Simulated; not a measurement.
Theory: DFT PBE, scalar-relativistic, plane waves, PAW. All cells share a 420 eV cutoff and Γ-centred k meshes spaced at most about 0.3 Å⁻¹ (about 0.25 or finer for metals, 2π included). No spin polarisation.

All energies are static (0 K, no zero-point motion).

Compare these two cells of Ti₂Si₃, each relaxed at this level.

A.

```yaml
crystal:
  lattice:
    - [2.44542, 1.41186, 3.66434]
    - [-2.44542, 1.41186, 3.66434]
    - [0.00000, -2.82373, 3.66434]
  atoms:
    - { symbol: Ti, position: [0.62495, 0.62495, 0.62495] }
    - { symbol: Ti, position: [0.37505, 0.37505, 0.37505] }
    - { symbol: Si, position: [0.50000, 0.00000, 0.00000] }
    - { symbol: Si, position: [0.00000, 0.50000, 0.00000] }
    - { symbol: Si, position: [0.00000, 0.00000, 0.50000] }
```

B.

```yaml
crystal:
  lattice:
    - [2.02030, 1.16642, 5.44224]
    - [-2.02030, 1.16642, 5.44224]
    - [0.00000, -2.33284, 5.44224]
  atoms:
    - { symbol: Ti, position: [0.40854, 0.40854, 0.40854] }
    - { symbol: Ti, position: [0.59146, 0.59146, 0.59146] }
    - { symbol: Si, position: [0.00000, 0.00000, 0.00000] }
    - { symbol: Si, position: [0.16107, 0.16107, 0.16107] }
    - { symbol: Si, position: [0.83893, 0.83893, 0.83893] }
```

**Question.** Which would you expect to be lower, and how large is the difference?

**Answer.** A is lower, by 67 meV/atom. A has space group R-3m (No. 166), 15.2 Å³/atom and no gap on its mesh; B has space group R-3m (No. 166), 15.4 Å³/atom and no gap. Counting Si atoms around Ti (those within 1.25 times the shortest such distance or 1.15 times the sum of covalent radii, 1.27 where that leaves under three), A and B both have Ti 9. A and B both hold Si–Si nets. Both come from invented guesses. The lowest form computed isn't among them: it has the La2O3 (A sesquioxide) type, space group P-3m1 (No. 164), 16.3 Å³/atom and lies 129 meV/atom below the best shown.

Cells relaxed within their symmetry can be saddle points. Some candidate types were left out of the draw beforehand, so a known form may be missing.
